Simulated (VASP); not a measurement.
# SiGe3 (R-3m) in VASP: notebook, part 2 of 2

VASP 6.6.1.

## (3) Relaxation of cell and atoms, PBEsol

This run uses another cell than the first one, of 22.02 Å³/atom, 1.003 times its volume.

Contents of INCAR:

```
SYSTEM = SiGe3
ALGO = Normal
EDIFF = 1E-7
EDIFFG = -0.005
ENCUT = 600
GGA = PS
IBRION = 2
ISIF = 3
ISMEAR = 0
KPAR = 4
LASPH = .TRUE.
LCHARG = .FALSE.
LREAL = .FALSE.
LWAVE = .FALSE.
NELM = 80
NSW = 90
PREC = Accurate
SIGMA = 0.03
```

Contents of KPOINTS:

```
k-points
0
G
  6 6 6
  0 0 0
```

Contents of POSCAR:

```
SiGe3                                   
1.0
    5.6061685004     -0.0003551234     -0.0003551234
    0.0003551234     -5.6061685004      0.0003551234
    0.0003551234      0.0003551234     -5.6061685004
  Si              Ge            
     2     6
Direct
     0.0026567257961819    0.4973432742038181    0.4973432742038181
     0.2473432742038181    0.2526567257961819    0.2526567257961819
     0.4970884928358838    0.0029115071641162    0.4971553079996172
     0.4970884928358838    0.4971553079996172    0.0029115071641162
     0.0028446920003828    0.0029115071641162    0.0029115071641162
     0.7529115071641160    0.7470884928358840    0.2528446920003828
     0.7529115071641160    0.2528446920003828    0.7470884928358840
     0.2471553079996172    0.7470884928358840    0.7470884928358840
```

Potentials or basis: VASP PAW PBE potentials, release 64 (Si, Ge_d).

Launch:

```bash
$ cat potpaw_PBE.64/Si/POTCAR potpaw_PBE.64/Ge_d/POTCAR > POTCAR
$ mpirun -np 4 vasp_std > vasp.out
```

OUTCAR:

```text
SYSTEM = SiGe3
   EDIFF = 1E-7
   EDIFFG = -0.005
   ENCUT = 600
   GGA = PS
   IBRION = 2
   ISIF = 3
   ISMEAR = 0
   LASPH = .TRUE.
   LREAL = .FALSE.
   NELM = 80
   NSW = 90
   PREC = Accurate

 ion  position               nearest neighbor table
   1  0.003  0.497  0.497-   2 2.38   6 2.41   7 2.41   8 2.41
   2  0.247  0.253  0.253-   1 2.38   3 2.41   4 2.41   5 2.41
   3  0.497  0.003  0.497-   2 2.41   7 2.45   8 2.45   6 2.45
   4  0.497  0.497  0.003-   2 2.41   6 2.45   8 2.45   7 2.45
   5  0.003  0.003  0.003-   2 2.41   6 2.45   7 2.45   8 2.45
   6  0.753  0.747  0.253-   1 2.41   4 2.45   5 2.45   3 2.45
   7  0.753  0.253  0.747-   1 2.41   3 2.45   5 2.45   4 2.45
   8  0.247  0.747  0.747-   1 2.41   3 2.45   4 2.45   5 2.45

  LATTYP: Found a trigonal (rhomboedric) cell.
 ALAT       =     5.6061685229
 COS(alpha) =    -0.0001266862

  Lattice vectors:

 A1 = (   0.0003551234,  -5.6061685004,   0.0003551234)
 A2 = (  -5.6061685004,   0.0003551234,   0.0003551234)
 A3 = (   0.0003551234,   0.0003551234,  -5.6061685004)

Analysis of symmetry for initial positions (statically):
=====================================================================
 Subroutine PRICEL returns:
 Original cell was already a primitive cell.

 Routine SETGRP: Setting up the symmetry group for a
 trigonal (rhombohedral) supercell.

 Subroutine GETGRP returns: Found 12 space group operations
 (whereof  2 operations were pure point group operations)
 out of a pool of 12 trial point group operations.

The static configuration has the point symmetry C_1h.
 The point group associated with its full space group is D_3d.

Analysis of symmetry for dynamics (positions and initial velocities):
=====================================================================
 Subroutine PRICEL returns:
 Original cell was already a primitive cell.

 Routine SETGRP: Setting up the symmetry group for a
 trigonal (rhombohedral) supercell.

 Subroutine GETGRP returns: Found 12 space group operations
 (whereof  2 operations were pure point group operations)
 out of a pool of 12 trial point group operations.

The dynamic configuration has the point symmetry C_1h.
 The point group associated with its full space group is D_3d.

 Subroutine INISYM returns: Found 12 space group operations
 (whereof  2 operations are pure point group operations),
 and found     1 'primitive' translations

----------------------------------------------------------------------------------------

                                     Primitive cell

  volume of cell :     176.1970

  direct lattice vectors                    reciprocal lattice vectors
     5.606168500 -0.000355123 -0.000355123     0.178374947  0.000011300  0.000011300
     0.000355123 -5.606168500  0.000355123    -0.000011300 -0.178374947 -0.000011300
     0.000355123  0.000355123 -5.606168500    -0.000011300 -0.000011300 -0.178374947

  length of vectors
     5.606168523  5.606168523  5.606168523     0.178374948  0.178374948  0.178374948

  position of ions in fractional coordinates (direct lattice)
     0.002656726  0.497343274  0.497343274
     0.247343274  0.252656726  0.252656726
     0.497088493  0.002911507  0.497155308
     0.497088493  0.497155308  0.002911507
     0.002844692  0.002911507  0.002911507
     0.752911507  0.747088493  0.252844692
     0.752911507  0.252844692  0.747088493
     0.247155308  0.747088493  0.747088493

  ion indices of the primitive-cell ions
   primitive index   ion index
[... 66 lines left out ...]
   dimension x,y,z NGXF=    96 NGYF=   96 NGZF=   96
   ions per type =               2   6
   NGX,Y,Z   is equivalent  to a cutoff of  14.23, 14.23, 14.23 a.u.
   NGXF,Y,Z  is equivalent  to a cutoff of  28.47, 28.47, 28.47 a.u.
 SYSTEM =  SiGe3
   PREC   = accura    normal or accurate (medium, high low for compatibility)
   ISTART =      0    job   : 0-new  1-cont  2-samecut
   ICHARG =      2    charge: 1-file 2-atom 10-const
   ISPIN  =      1    spin polarized calculation?
   LNONCOLLINEAR =      F non collinear calculations
   LSORBIT =      F    spin-orbit coupling
   LASPH  =      T    aspherical Exc in radial PAW
   ENCUT  =  600.0 eV  44.10 Ry    6.64 a.u.  11.20 11.20 11.20*2*pi/ulx,y,z
   NELM   =     80;   NELMIN=  2; NELMDL= -5     # of ELM steps
   EDIFF  = 0.1E-06   stopping-criterion for ELM
   LREAL  =      F    real-space projection
   EDIFFG = -.5E-02   stopping-criterion for IOM
   NSW    =     90    number of steps for IOM
   IBRION =      2    ionic relax: 0-MD 1-quasi-New 2-CG
   NFREE  =      1    steps in history (QN), initial steepest desc. (CG)
   ISIF   =      3    stress and relaxation
   ISYM   =      2    0-nonsym 1-usesym 2-fastsym
   POTIM  = 0.5000    time-step for ionic-motion
   TEBEG  =    0.0;   TEEND  =   0.0 temperature during run
   PSTRESS=    0.0 pullay stress
   NELECT =      92.0000    total number of electrons
   NUPDOWN=      -1.0000    fix difference up-down
   EMIN   =  10.00;   EMAX   =-10.00  energy-range for DOS
   EFERMI =   0.00;   METHOD = LEGACY
   ISMEAR =     0;   SIGMA  =   0.03  broadening in eV -4-tet -1-fermi 0-gaus
   EFERMI_NEDOS =   21; number of points for ismear=-14 and -15
   IALGO  =     38    algorithm
   IMIX   =      4    mixing-type and parameters
     AMIX     =   0.40;   BMIX     =  1.00
     AMIX_MAG =   1.60;   BMIX_MAG =  1.00
  volume/ion in A,a.u.               =      22.02       148.63
  Fermi-wavevector in a.u.,A,eV,Ry     =   1.318271  2.491171 23.644720  1.737838
  Thomas-Fermi vector in A             =   2.448253
   LORBIT       =      0    0 simple, 1 ext, 2 COOP (PROOUT), +10 PAW based schemes
   GGA     = PS    functional components
   LHFCALC =     F    Hartree Fock is set to
   AEXX    =    0.0000 exact exchange contribution
   IVDW    =     0    specifies the selected vdW correction
   LEPSILON=     F    determine dielectric tensor
   LRPA    =     F    only Hartree local field effects (RPA)
 conjugate gradient relaxation of ions
 non-spin polarized calculation
 Gauss-broadening in eV      SIGMA  =   0.03
  energy-cutoff  :      600.00
  volume of cell :      176.20
 maximum number of plane-waves:      5910
 NGX is ok and might be reduce to    48
   NGX = 23   NGY = 23   NGZ = 23

--------------------------------------- Ionic step        1  -------------------------------------------

 number of electron      92.0000006 magnetization

 Free energy of the ion-electron system (eV)
  ---------------------------------------------------
  ext. energy  EPLUGINS =         0.00000000
  ---------------------------------------------------
  free energy    TOTEN  =       -41.04476968 eV

  energy without entropy =      -41.04476968  energy(sigma->0) =      -41.04476968

------------------------ aborting loop because EDIFF is reached ----------------------------------------

  FORCE on cell =-STRESS in cart. coord.  units (eV):
  Direction    XX          YY          ZZ          XY          YZ          ZX
  --------------------------------------------------------------------------------------
  -------------------------------------------------------------------------------------
  Total       -0.0421540     -0.0421540     -0.0421540     -0.0252359     -0.0252359     -0.0252359
  in kB       -0.3833105     -0.3833105     -0.3833105     -0.2294723     -0.2294723     -0.2294723
  external PRESSURE =      -0.3833105 kB  Pullay stress =       0.0000000 kB
[... 71 lines left out ...]
--------------------------------------- Ionic step        3  -------------------------------------------

 number of electron      92.0000006 magnetization

 Free energy of the ion-electron system (eV)
  ---------------------------------------------------
  ext. energy  EPLUGINS =         0.00000000
  ---------------------------------------------------
  free energy    TOTEN  =       -41.04479014 eV

  energy without entropy =      -41.04479014  energy(sigma->0) =      -41.04479014

 E-fermi :   5.1609     XC(G=0):  -9.9957

 val. band max:        5.0544684799   @ k =   0.0000   0.0000   0.0000
 cond. band min:       5.2701110039   @ k =   0.5000   0.5000   0.5000
 fundamental gap:      0.2156425240
 Fermi energy:         5.1608581317

 k-point     1 :       0.0000    0.0000    0.0000
  band No.  band energies     occupation
      1     -19.6004      2.00000
      2     -19.5944      2.00000
      3     -19.5944      2.00000
      4     -19.5867      2.00000
      5     -19.5435      2.00000
      6     -19.5435      2.00000
[... 1381 lines left out ...]
     54       8.7303      0.00000
     55       9.7032      0.00000

 [... further k-points ...]

------------------------ aborting loop because EDIFF is reached ----------------------------------------

  FORCE on cell =-STRESS in cart. coord.  units (eV):
  Direction    XX          YY          ZZ          XY          YZ          ZX
  --------------------------------------------------------------------------------------
  -------------------------------------------------------------------------------------
  Total       -0.0061621     -0.0061621     -0.0061621     -0.0007159     -0.0007159     -0.0007159
  in kB       -0.0560601     -0.0560601     -0.0560601     -0.0065128     -0.0065128     -0.0065128
  external PRESSURE =      -0.0560601 kB  Pullay stress =       0.0000000 kB
[... 23 lines left out ...]
  FREE ENERGIE OF THE ION-ELECTRON SYSTEM (eV)
  ---------------------------------------------------
  free  energy   TOTEN  =       -41.0447901397 eV

  energy  without entropy=      -41.0447901391  energy(sigma->0) =      -41.04479014

 reached required accuracy - stopping structural energy minimisation
```

Run time: 3.1 min. Hardware: 4 MPI ranks of AMD EPYC 7R43 (Zen 3), shared host; peak memory 0.48 GiB.

Results:

```
Free energy                            : -41.0448 eV
Relaxed volume                         : 22.01 Å³/atom
Relaxed cell                           : a = 5.605 Å, b = 5.605 Å, c = 5.605 Å, α = 90.02°, β = 89.98°, γ = 89.98°
Space group after relaxing (to 0.05 Å) : R-3m (No. 166)
Energy gained by relaxing              : 0.0 meV/atom
Ionic steps                            : 3
Pressure after relaxing                : 0.0 GPa
Band gap on the k mesh                 : 0.22 eV, indirect (least direct gap 0.48 eV)
```

Final structure:
```
Si Ge
1.0
     5.60527   -0.00090   -0.00090
     0.00090   -5.60527    0.00090
     0.00090    0.00090   -5.60527
Si Ge
2 6
Cartesian
  0.0159 -2.7872 -2.7872
  1.3868 -1.4163 -1.4163
  2.7868 -0.0162 -2.7870
  2.7868 -2.7870 -0.0162
  0.0160 -0.0162 -0.0162
  4.2211 -4.1882 -1.4174
  4.2211 -1.4174 -4.1882
  1.3866 -4.1873 -4.1873
```

Levels at points of the mesh, in eV from the valence-band top:
| k point | band 43 | band 44 | band 45 | band 46 | band 47 | band 48 | band 49 | band 50 |
| --- | --- | --- | --- | --- | --- | --- | --- | --- |
| (0.00, 0.00, 0.00) | -2.97 | -0.03 | -0.03 | 0.00 | 0.48 | 0.48 | 0.54 | 0.54 |
| (0.50, 0.00, 0.00) | -2.14 | -2.03 | -1.99 | -1.88 | 0.82 | 1.08 | 2.72 | 2.86 |
| (0.50, 0.50, 0.00) | -1.61 | -1.52 | -1.47 | -1.28 | 1.75 | 2.05 | 2.20 | 2.22 |
| (0.50, 0.50, 0.50) | -1.36 | -1.25 | -1.18 | -1.18 | 0.22 | 0.22 | 0.45 | 0.93 |

Caveat: the PAW data sets were made with another functional, which shifts forces and pressure a little. Expect the measured gap to be larger: semilocal functionals such as PBEsol lack the derivative discontinuity.
